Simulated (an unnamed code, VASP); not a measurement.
## One calculation of Ni, two programs

File INCAR:

```
  PREC = Accurate
  ENCUT = 520
  EDIFF = 1E-6
  ISMEAR = 0
  SIGMA = 0.03
  LREAL = False
  LASPH = True
  NELM = 100
  ALGO = Normal
  ISIF = 2
  LWAVE = False
  LCHARG = False
  GGA = PE
  NBANDS = 11
```

KPOINTS

```
regular mesh
0
Gamma
  15 15 15
```

POSCAR

```
Ni
1.0
    0.0000000000      1.7572466680      1.7572466680
    1.7572466680      0.0000000000      1.7572466680
    1.7572466680      1.7572466680      0.0000000000
Ni
1
Direct
    0.0000000000      0.0000000000      0.0000000000
```

Input for the unnamed code:

```yaml
crystal:
  lattice:
    - [0.0, 1.757246668, 1.757246668]
    - [1.757246668, 0.0, 1.757246668]
    - [1.757246668, 1.757246668, 0.0]
  atoms:
    - { symbol: Ni, position: [0.0, 0.0, 0.0] }
hamiltonian:
  xc: pbe
  pseudopotentials:
    kind: paw
    paw:
      Ni: "pseudopotentials/Ni.paw"
basis:
  ecutwfc: 420
  fft_grid_basis: typed
kpoints:
  mp_grid: { grid: [15, 15, 15], shift: [0, 0, 0] }
magnetization:
  spin_polarized: false
scf:
  occupations: { method: gaussian, width: 0.03 }
  lower_state_search: "off"
output:
  stress: true
```

Alike in both runs: task single point; functional PBE; k mesh 15 × 15 × 15; occupations gaussian, width 0.03 eV; no spin polarisation.

|  | VASP | unnamed code |
| --- | --- | --- |
| version | VASP 6.6.1 | unnamed code |
| potentials or method | VASP PAW PBE potentials, release 64 (Ni) | plane waves (420 eV) with PAW, scalar-relativistic |
| plane-wave cutoff (eV) | 520 | 420 |
| valence electrons in the cell | 10 | 18 |

```tsv
	VASP	unnamed code	unnamed code less VASP
pressure (GPa)	-0.8	-0.8	0.00
```

The two sets of potentials don't hold the same shells in valence.

Caveats: the run has no spin polarisation. Spin polarisation is off, so any magnetic state and its effect on volume and gap are missing.

How long it took:

|  | unnamed code | VASP |
| --- | --- | --- |
| wall time | 1.6 s | not given |
| run on | 1 thread | 1 core |
| processor | Intel Xeon Platinum 8259CL (Skylake/Cascade Lake) | AMD EPYC 7R13 |
| launch command | `dft run input.yaml --threads 1 --pin off --max-ram 3584MiB --backend cpu --events-out ev --progress --plain --runs-dir out` | `mpirun -np 1 vasp_std > vasp.out` |

Each run was timed once on a host shared with other jobs, which can slow it. A time includes anything else that the run computed. The unnamed code was a development build.
